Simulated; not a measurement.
# Structure optimisation: rhodium, bcc

The calculation used DFT, revPBE, plane waves (420 eV) with PAW, scalar-relativistic. (PAW data from PBE, frozen cores regenerated.)

k-point mesh 15×15×15, Fermi-Dirac smearing 0.1 eV, no spin polarisation. Cell and atoms relax.

Starting structure:

```
Rh
1.0
    -1.50926    1.50926    1.50926
     1.50926   -1.50926    1.50926
     1.50926    1.50926   -1.50926
Rh
1
Direct
  0.00000 0.00000 0.00000
```

The pressure at the start is 17.4 GPa. By how much does the volume change?

From 13.75 to 14.71 Å³ per atom, 7.0 %. The final cell has a = 3.087 Å.

How much energy does the relaxation gain?

48.3 meV per atom.

Run time: the revPBE relaxation behind this needed 3.3 s of wall time on 2 threads of Arm Neoverse V2. The host was shared, and the program was a development build.
